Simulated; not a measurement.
# linear B chain: period, moment and channels by functional, part 2 of 3

Wanted: the relaxed geometry and the open channels of the linear B chain, by several methods.

DFT PBE, plane waves, PAW; relaxation of a chain's period (the session's first sound run).

So far. Step 2 (The relaxed wire, level PBE, cutoff 420 eV): The cell's length comes to 1.549 Å with no moment.

### 3. The perfect wire, level PBE, cutoff 420 eV

This step: DFT PBE, plane waves, PAW; channels and complex bands of a perfect chain.

At the relaxed period the Bloch states of the perfect chain are found at each energy: those that move forward count the open channels, and those that decay describe how a disturbance dies away inside the wire itself. An energy step of 0.035 eV is under the 0.039 eV that the program asks for its thermal average at 300 K.

Input file input.yaml:

```yaml
crystal:
  lattice:
    - [7.5, 0.0, 0.0]
    - [0.0, 7.5, 0.0]
    - [0.0, 0.0, 1.5490475458]
  atoms:
    - { symbol: B, position: [0.5, 0.5, 0.0] }
kpoints:
  mp_grid: { grid: [1, 1, 52] }
  band_path: { path: ["Γ", Z], npoints: 60 }
scf:
  occupations: { method: fermi_dirac, width: 0.05 }
hamiltonian:
  xc: pbe
output:
  transmission:
    e_range: [-2, 2]
    de: 0.035
    kmesh: [1, 1]
    reduced_basis: true
    leads: [[0, 0]]
  dos: { projected: true, e_range: [-6, 4] }
  write_potential: true
  write_density: true
  volumetric_format: npy
  elf: true
```

Run with:

```console
$ dft run input.yaml --threads 4 --pin off --max-ram 8192MiB --backend cpu --events-out ev --progress --plain --runs-dir out
```

Numbers of over 12 decimals in the logs are rounded to 6 here.

Output:

```text
[...]
Crystal: 1 atoms, lattice volume = 87.134 Å³
Basis set: ecut = 420 eV, 1725 PW (Γ)
Bands: 6, of which v1, the nominal top of the filled ones, is band 2 counted from 1 (1 counted from 0)
Symmetry: 16 space group operations
[...]
k-points: 27 of 52
[...]
SCF iter   1: F=—  HF=-154.235890 eV  |F-HF|=—  |Δ(HF+E_count)|=         —  Δρ=3.21e-3  dr2=5.28e-3  ethr=1.77e-3  ⟨swp⟩=5.7  Hψ=1424  notcnv=0
[...]
SCF iter   6: F=-154.238444 eV  HF=-154.238444 eV  |F-HF|=1.11e-11  |Δ(HF+E_count)|=   4.73e-9  Δρ=3.45e-8  dr2=1.62e-12  ethr=5.08e-11  ⟨swp⟩=4.0  Hψ=840  notcnv=0
SCF 1 converged in 6 iterations: F = -154.238444 eV  dr2 = 1.62e-12
[...]
NSCF: frozen V_eff on 61 k-points
transmission: 2 of 12 steps passed
transmission: 4 of 12 steps passed
[...]
transmission: 12 of 12 steps passed
WARN: The output density's exchange-correlation potential varies sharply where the density is thin. Do not read a vacuum level from v_tot or v_xc, or from such a field of the output density. On a cell that repeats whose density bears no net charge and no dipole along the vacuum's axis use v_es (v_loc + v_h of the components); under efield.dipole_correction with no amplitude use v_es + v_field, which holds any externa [...]
SCF converged after 6 iterations
Free energy (F): -154.238444 eV
[...]
Internal energy: -154.235212 eV  (E = F + TS)
E sigma→0 (E₀):  -154.236828 eV
Entropy (-TS):   -0.003232 eV (-3.232 meV/atom)
Fermi energy:    -4.521079 eV
[...]
--- Band table (eV; the first three rows and the last of 27) ---
[...]
--- Transmission ---
  basis      : 497 plane waves across, 2 finite elements along
  points     : 1, standing for a mesh of 1 x 1
  filling    : by the input's occupations and mesh, since the crystals that have channels conduct as metals do. If one of these is a semiconductor, that mesh has misplaced its level
  energies   : 115 from -2.000000 to 1.990000 eV about the Fermi level, 0.035000 eV apart; the leads are filled to 0.000000 eV, and channels, transmission and decay are at -0.005000 eV
  crystal 0  : B1, at the sites [0, 0], period 1.5490 Å: whole cells are its period
    offset         : up to 0.0000 Å between an atom of the period and one for which it stands
    filled         : 5.4 meV over the level at which it is neutral
    channels       : 2.000000e0 a spin
    conductance    : 2.7549e14 S/m² at 300 K; may be off by some 0.0 % by where its bands' edges are placed, 0.0 % from the distance to neutral
```

It took 4.7 s on 4 threads of Arm Neoverse V1, shared host; peak memory 0.34 GiB.

Numbers from this step:

- channels at the energy nearest the Fermi level, one spin: 2
- conductance of the lead as this run defines it: 2.000 G₀
- band gap: 0 eV

Open channels of the lead, one spin against energy, zero at the Fermi level:

energy (eV), open channels of the lead, one spin and a bar:
```
   -0.985       0.00 
   -0.915       2.00 ##############################
   -0.810       2.00 ##############################
   -0.705       2.00 ##############################
   -0.600       2.00 ##############################
   -0.495       2.00 ##############################
   -0.390       2.00 ##############################
   -0.285       2.00 ##############################
   -0.215       2.00 ##############################
   -0.110       2.00 ##############################
   -0.005       2.00 ##############################
    0.100       2.00 ##############################
    0.205       2.00 ##############################
    0.310       2.00 ##############################
    0.415       2.00 ##############################
    0.485       2.00 ##############################
    0.590       2.00 ##############################
    0.695       2.00 ##############################
    0.800       2.00 ##############################
    0.905       2.00 ##############################
    1.010       2.00 ##############################
    1.115       2.00 ##############################
    1.185       2.00 ##############################
    1.290       2.00 ##############################
    1.395       2.00 ##############################
    1.500       2.00 ##############################
    1.605       2.00 ##############################
    1.710       2.00 ##############################
    1.815       2.00 ##############################
    1.885       2.00 ##############################
```

The slowest values at each energy, most degenerate partners merged, listed up to 1.5 1/Å. The Im kz of the slowest decaying states by energy, zero at the Fermi level:

| energy (eV) | decay 1 (Å⁻¹) | decay 2 (Å⁻¹) | decay 3 (Å⁻¹) | decay 4 (Å⁻¹) |
| --- | --- | --- | --- | --- |
| -2.0000 | 0.293 | 0.537 | 1.35 | 1.50 |
| -1.7550 | 0.349 | 0.470 | 1.33 | 1.48 |
| -1.5100 | 0.393 | 0.394 | 1.30 | 1.45 |
| -1.2650 | 0.296 | 0.432 | 1.27 | 1.43 |
| -0.9850 | 0.106 | 0.468 | 1.24 | 1.41 |
| -0.7400 | 0.495 | 1.22 | 1.38 | 1.48 |
| -0.4950 | 0.519 | 1.19 | 1.36 | 1.46 |
| -0.2500 | 0.540 | 1.16 | 1.34 | 1.44 |
| -0.0050 | 0.558 | 1.13 | 1.31 | 1.41 |
| 0.2400 | 0.574 | 1.10 | 1.29 | 1.39 |
| 0.4850 | 0.587 | 1.07 | 1.26 | 1.37 |
| 0.7650 | 0.601 | 1.04 | 1.23 | 1.34 |
| 1.0100 | 0.611 | 1.00 | 1.21 | 1.32 |
| 1.2550 | 0.620 | 0.971 | 1.18 | 1.29 |
| 1.5000 | 0.627 | 0.936 | 1.15 | 1.27 |
| 1.7450 | 0.633 | 0.900 | 1.12 | 1.24 |

Electronic bands along the path, in eV, zero at the Fermi level:

| point | band 1 | band 2 | band 3 | band 4 | band 5 |
| --- | --- | --- | --- | --- | --- |
| Γ | -8.12 | -0.94 | -0.94 | 4.70 | 6.55 |
| halfway | -5.89 | 2.78 | 2.78 | 8.32 | 10.47 |
| Z | -2.52 | 8.97 | 11.07 | 11.07 | 17.69 |

The electronic bands as a text plot (rows in eV, shown from -8.0 to 7.6 only):

```
    7.2 |         *****        ***                 *
    6.6 |*********         ****                  **
    6.0 |              ****                    **
    5.3 |        ******                      **
    4.7 |********                         ***
    4.0 |                               **
    3.4 |                             **
    2.7 |                           **
    2.1 |                        ***
    1.4 |                     ***
    0.8 |                 ****
    0.1 |             ****
   -0.5 |    *********
   -1.2 |****
   -1.8 |
   -2.5 |                                                  ******
   -3.1 |                                            ******
   -3.8 |                                        ****
   -4.4 |                                   *****
   -5.1 |                               ****
   -5.7 |                           ****
   -6.4 |                      *****
   -7.0 |                ******
   -7.7 |      **********
         Γ                                                      Z
```

Valence density in the ca plane at fractional y = 0.500, with atoms of B within 0.2 Å of it. It is the smooth field of the valence electrons, not physical close to the nuclei.

Ten even steps from '_' (0.0 e/Å³) to '@' (1.3 e/Å³), each cell a mean:
```
________________
________________
________________
________________
________________
________________
________________
________________
................
::--------------
--==**######**==
::==%%@@@@@@%%==
--==##%%%%%%##==
----====++====--
....::::::::::..
________________
________________
________________
________________
________________
________________
________________
________________
________________
```
Columns run along c (1.5 Å), rows up along a (7.5 Å). Atoms in or near the plane, at fractional coordinates: B at (0.00, 0.50).

ELF in the ca plane at fractional y = 0.500, with atoms of B within 0.2 Å of it. It is the smooth field of the valence electrons, not physical close to the nuclei.

Values, 24 rows by 8 columns, each cell a mean:
```
0.00 0.00 0.00 0.00 0.00 0.00 0.00 0.00
0.00 0.00 0.00 0.00 0.00 0.00 0.00 0.00
0.01 0.01 0.02 0.02 0.02 0.02 0.02 0.01
0.04 0.04 0.04 0.05 0.05 0.05 0.04 0.04
0.09 0.09 0.09 0.10 0.10 0.10 0.09 0.09
0.17 0.18 0.20 0.21 0.22 0.21 0.20 0.18
0.27 0.29 0.33 0.37 0.39 0.37 0.33 0.29
0.41 0.44 0.52 0.60 0.63 0.60 0.52 0.44
0.48 0.54 0.67 0.77 0.81 0.77 0.67 0.54
0.37 0.51 0.76 0.89 0.92 0.89 0.76 0.51
0.07 0.27 0.76 0.94 0.95 0.94 0.76 0.27
0.00 0.14 0.74 0.96 0.96 0.96 0.74 0.14
0.02 0.21 0.75 0.95 0.96 0.95 0.75 0.21
0.24 0.42 0.77 0.91 0.94 0.91 0.77 0.42
0.47 0.55 0.72 0.83 0.86 0.83 0.72 0.55
0.44 0.48 0.58 0.66 0.70 0.66 0.58 0.48
0.33 0.35 0.40 0.46 0.49 0.46 0.40 0.35
0.20 0.21 0.23 0.26 0.27 0.26 0.23 0.21
0.11 0.12 0.13 0.14 0.14 0.14 0.13 0.12
0.06 0.06 0.06 0.06 0.06 0.06 0.06 0.06
0.02 0.02 0.02 0.03 0.03 0.03 0.02 0.02
0.01 0.01 0.01 0.01 0.01 0.01 0.01 0.01
0.00 0.00 0.00 0.00 0.00 0.00 0.00 0.00
0.00 0.00 0.00 0.00 0.00 0.00 0.00 0.00
```
Columns run along c (1.5 Å), rows up along a (7.5 Å). Atoms in or near the plane, at fractional coordinates: B at (0.00, 0.50).

Electrostatic potential energy in the ca plane at fractional y = 0.500, with atoms of B within 0.2 Å of it. With pseudopotentials it is smooth inside the atoms' cores, unlike the true potential.

Ten even steps from '_' (-53 eV) to '@' (1 eV), each cell a mean:
```
@@@@@@@@@@@@@@@@
@@@@@@@@@@@@@@@@
@@@@@@@@@@@@@@@@
@@@@@@@@@@@@@@@@
@@@@@@@@@@@@@@@@
@@@@@@@@@@@@@@@@
@@@@@@@@@@@@@@@@
@@@@@@@@@@@@@@@@
%%%%@@@@@@@@@@%%
****##%%%%%%##**
__..--**##**--..
______==**==____
____::++##++::__
--==**##%%##**==
%%%%%%@@@@@@%%%%
@@@@@@@@@@@@@@@@
@@@@@@@@@@@@@@@@
@@@@@@@@@@@@@@@@
@@@@@@@@@@@@@@@@
@@@@@@@@@@@@@@@@
@@@@@@@@@@@@@@@@
@@@@@@@@@@@@@@@@
@@@@@@@@@@@@@@@@
@@@@@@@@@@@@@@@@
```
Columns run along c (1.5 Å; values clipped at the 3rd and 97th percentile), rows up along a (7.5 Å). Atoms in or near the plane, at fractional coordinates: B at (0.00, 0.50).

By hand: the program gives 2.7549 × 10^14 S/m² over the cell's cross-section of 56.25 Å² = 5.625 × 10^-19 m², so one cell conducts 1.550 × 10^-4 S. Divided by G0 = 2e²/h = 7.748 × 10^-5 S this is 2.00 G0, a resistance of 6.45 kΩ.

At the computed energy nearest the Fermi level there are 2 channels a spin, and the thermal average gives 2.00 G₀.

### 4. Relaxing the period

This step: DFT PBEsol, plane waves, PAW; relaxation of a chain's period.

The relaxation is repeated under another functional. PBEsol weakens PBE's gradient terms and usually lands between LDA and PBE.

Input file input.yaml:

```yaml
crystal:
  lattice:
    - [7.5, 0.0, 0.0]
    - [0.0, 7.5, 0.0]
    - [0.0, 0.0, 1.5624]
  atoms:
    - { symbol: B, position: [0.5, 0.5, 0.0], spin: 0.3 }
magnetization:
  spin_polarized: true
kpoints:
  mp_grid: { grid: [1, 1, 52] }
scf:
  occupations: { method: fermi_dirac, width: 0.05 }
hamiltonian:
  xc: pbesol
relax:
  cell: { fix: [a, b, alpha, beta, gamma] }
  max_steps: 60
```

Output:

```text
[...]
Crystal: 1 atoms, lattice volume = 87.885 Å³
Basis set: ecut = 420 eV, 1733 PW (Γ), exchange–correlation on 108×108×24 points (8 copies of the dense FFT grid, shifted against one another)
Bands: 6, of which v1, the nominal top of the filled ones, is band 2 counted from 1 (1 counted from 0)
Symmetry: 16 space group operations
[...]
0.058455      -0.000000       0.000000
       -0.000000       0.058455       0.000000
        0.000000       0.000000       0.007264
  P = ⅓ Tr σ = 0.0414 GPa (0.414 kbar)
--- Relaxed structure (3 steps of the walk, 3 accepted, 1 SCFs on fresh bases) ---
[...]
cell:  # Å, volume = 87.1305 Å³
    - [7.5, 0.0, 0.0]
    - [0.0, 7.5, 0.0]
    - [0.0, 0.0, 1.548987]
  atoms:
    - { symbol: B, position: [0.5, 0.5, 0.0] }
[key lines of the parts left out:]
SCF converged after 4 iterations
Magnetization: 0.0000 μB (1.5000 up, 1.5000 down)
Free energy (F): -150.752156 eV
Fermi energy:    -4.558619 eV
```

The job ended after 2.8 s (4 threads; peak memory 0.32 GiB).

The steps of the relaxation:

| step | energy less that of the first step (eV) | largest force component (eV/Å) | pressure (GPa) | volume (Å³) |
| --- | --- | --- | --- | --- |
| 1 | 0.0000 | 0.0000 | -0.33 | 87.89 |
| 2 | -0.0023 | 0.0000 | -0.10 | 87.41 |
| 3 | -0.0027 | 0.0000 | 0.04 | 87.13 |
| 4* | -0.0026 | 0.0000 | 0.04 | 87.13 |

Relaxation steps marked * repeat the geometry before them on a plane-wave basis chosen anew for their cell, so energy and pressure can jump there.

| cell as run | before | after | change |
| --- | --- | --- | --- |
| c (Å) | 1.562 | 1.549 | -0.9 % |

The relaxed structure:

```cif
data_structure
_symmetry_space_group_name_H-M 'P 1'
_symmetry_Int_Tables_number 1
_cell_length_a 7.5000
_cell_length_b 7.5000
_cell_length_c 1.5490
_cell_angle_alpha 90.000
_cell_angle_beta 90.000
_cell_angle_gamma 90.000
_cell_volume 87.13
loop_
_atom_site_label
_atom_site_type_symbol
_atom_site_fract_x
_atom_site_fract_y
_atom_site_fract_z
_atom_site_occupancy
B1 B 0.50000 0.50000 0.00000 1
```

The cell's length comes to 1.549 Å, -0.0 % against the first run, with no moment.

The cell shrank by 0.9 % in its periodic edges.

### 5. Bands of the perfect wire, level PBEsol, cutoff 420 eV

This step: DFT PBEsol, plane waves, PAW; channels and complex bands of a perfect chain.

The channels are counted again under PBEsol, at the period that it gave.

Input file input.yaml:

```yaml
crystal:
  lattice:
    - [7.5, 0.0, 0.0]
    - [0.0, 7.5, 0.0]
    - [0.0, 0.0, 1.548987413]
  atoms:
    - { symbol: B, position: [0.5, 0.5, 0.0] }
kpoints:
  mp_grid: { grid: [1, 1, 52] }
  band_path: { path: ["Γ", Z], npoints: 60 }
scf:
  occupations: { method: fermi_dirac, width: 0.05 }
hamiltonian:
  xc: pbesol
output:
  transmission:
    e_range: [-2, 2]
    de: 0.035
    kmesh: [1, 1]
    reduced_basis: true
    leads: [[0, 0]]
  dos: { projected: true, e_range: [-6, 4] }
```

Output:

```text
[...]
Crystal: 1 atoms, lattice volume = 87.131 Å³
Basis set: ecut = 420 eV, 1725 PW (Γ)
Bands: 6, of which v1, the nominal top of the filled ones, is band 2 counted from 1 (1 counted from 0)
Symmetry: 16 space group operations
[...]
k-points: 27 of 52
[...]
Fermi energy:    -4.558622 eV
[...]
--- Band table (eV; the first three rows and the last of 27) ---
[...]
--- Transmission ---
  basis      : 497 plane waves across, 2 finite elements along
  points     : 1, standing for a mesh of 1 x 1
[...]
crystal 0  : B1, at the sites [0, 0], period 1.5490 Å: whole cells are its period
[...]
filled         : 5.4 meV over the level at which it is neutral
    channels       : 2.000000e0 a spin
[...]
[key lines of the parts left out:]
SCF converged after 6 iterations
Free energy (F): -150.752156 eV
```

Run time: 4.4 s. Hardware: 4 threads; peak memory 0.33 GiB; 13 s of CPU time.

At the computed energy nearest the Fermi level there are 2 channels a spin, and the thermal average gives 2.00 G₀.

### 6. The relaxed wire, cutoff 500 eV

This step: DFT r2SCAN, plane waves, PAW; relaxation of a chain's period.

The relaxation is repeated under another functional. r2SCAN also reads the kinetic-energy density; it often gives larger moments and wider gaps than PBE, at a higher cost. Against the first PBE run of this kind, the cutoff is 500 eV against 420.

Input file input.yaml:

```yaml
crystal:
  lattice:
    - [7.5, 0.0, 0.0]
    - [0.0, 7.5, 0.0]
    - [0.0, 0.0, 1.5624]
  atoms:
    - { symbol: B, position: [0.5, 0.5, 0.0], spin: 0.3 }
magnetization:
  spin_polarized: true
kpoints:
  mp_grid: { grid: [1, 1, 52] }
scf:
  occupations: { method: fermi_dirac, width: 0.05 }
hamiltonian:
  xc: r2scan
relax:
  cell: { fix: [a, b, alpha, beta, gamma] }
  max_steps: 60
```

Output:

```text
[...]
Crystal: 1 atoms, lattice volume = 87.885 Å³
Basis set: ecut = 500 eV, 2197 PW (Γ), exchange–correlation on 240×240×48 points (64 copies of the dense FFT grid, shifted against one another)
Bands: 6, of which v1, the nominal top of the filled ones, is band 2 counted from 1 (1 counted from 0)
Symmetry: 16 space group operations
[...]
0.055722       0.000000       0.000000
        0.000000       0.055722       0.000000
        0.000000       0.000000       0.024610
  P = ⅓ Tr σ = 0.0454 GPa (0.454 kbar)
--- Relaxed structure (3 steps of the walk, 3 accepted, 1 SCFs on fresh bases) ---
[...]
cell:  # Å, volume = 86.8205 Å³
    - [7.5, 0.0, 0.0]
    - [0.0, 7.5, 0.0]
    - [0.0, 0.0, 1.543475]
  atoms:
    - { symbol: B, position: [0.5, 0.5, 0.0] }
[key lines of the parts left out:]
SCF converged after 4 iterations
Magnetization: 0.0000 μB (1.5000 up, 1.5000 down)
Free energy (F): -154.805699 eV
Fermi energy:    -4.594848 eV
```

Elapsed: 9.2 s, on 4 threads; peak memory 0.53 GiB.

Relaxation path:

| step | energy less that of the first step (eV) | largest force component (eV/Å) | pressure (GPa) | volume (Å³) |
| --- | --- | --- | --- | --- |
| 1 | 0.0000 | 0.0000 | -0.49 | 87.89 |
| 2 | -0.0046 | 0.0000 | -0.15 | 87.20 |
| 3 | -0.0053 | 0.0000 | 0.05 | 86.82 |
| 4* | -0.0053 | 0.0000 | 0.05 | 86.82 |

Relaxation steps marked * repeat the geometry before them on a plane-wave basis chosen anew for their cell, so energy and pressure can jump there.

| cell as run | before | after | change |
| --- | --- | --- | --- |
| c (Å) | 1.562 | 1.543 | -1.2 % |

The relaxed structure:

```xyz
1
Lattice="7.5000 0.0000 0.0000 0.0000 7.5000 0.0000 0.0000 0.0000 1.5435" Properties=species:S:1:pos:R:3
B     3.7500    3.7500    0.0000
```

The cell's length comes to 1.543 Å, -0.4 % against the first run, with no moment.

The cell shrank by 1.2 % in its periodic edges.

### 7. Bands of the perfect wire, level r2SCAN, cutoff 500 eV

This step: DFT r2SCAN, plane waves, PAW; channels and complex bands of a perfect chain.

The channels are counted again under r2SCAN, at the period that it gave. Its window is narrower, to save time.

Input file input.yaml:

```yaml
crystal:
  lattice:
    - [7.5, 0.0, 0.0]
    - [0.0, 7.5, 0.0]
    - [0.0, 0.0, 1.5434752869]
  atoms:
    - { symbol: B, position: [0.5, 0.5, 0.0] }
kpoints:
  mp_grid: { grid: [1, 1, 52] }
  band_path: { path: ["Γ", Z], npoints: 60 }
scf:
  occupations: { method: fermi_dirac, width: 0.05 }
hamiltonian:
  xc: r2scan
output:
  transmission:
    e_range: [-0.7, 0.7]
    de: 0.035
    kmesh: [1, 1]
    reduced_basis: true
    leads: [[0, 0]]
  dos: { projected: true, e_range: [-6, 4] }
```

Output:

```text
[...]
Crystal: 1 atoms, lattice volume = 86.820 Å³
Basis set: ecut = 500 eV, 2197 PW (Γ), exchange–correlation on 240×240×48 points (64 copies of the dense FFT grid, shifted against one another)
Bands: 6, of which v1, the nominal top of the filled ones, is band 2 counted from 1 (1 counted from 0)
Symmetry: 16 space group operations
[...]
k-points: 27 of 52
[...]
Fermi energy:    -4.594744 eV
[...]
--- Band table (eV; the first three rows and the last of 27) ---
[...]
--- Transmission ---
  basis      : 593 plane waves across, 3 finite elements along
  points     : 1, standing for a mesh of 1 x 1
[...]
crystal 0  : B1, at the sites [0, 0], period 1.5435 Å: whole cells are its period
[...]
filled         : 5.5 meV over the level at which it is neutral
    channels       : 2.000000e0 a spin
[...]
[key lines of the parts left out:]
SCF converged after 6 iterations
Free energy (F): -154.805699 eV
```

Wall time 6.1 s (4 threads); peak memory 0.58 GiB.

The open channels of the lead, one spin stays at 2 for energy from -0.7 to 0.7 eV.

At the computed energy nearest the Fermi level there are 2 channels a spin, and the thermal average gives 2.00 G₀.

[end of part 2 of 3]

[Logs are printed without paths, hosts, clocks, repeated set-up lines and the standing remarks that a program may print on its own settings, such as how far it seeks lower states.]

[Hosts, paths, dates, database ids (printed as entryN), source tags and the programs' standing remarks are cut or masked in the printed files.]
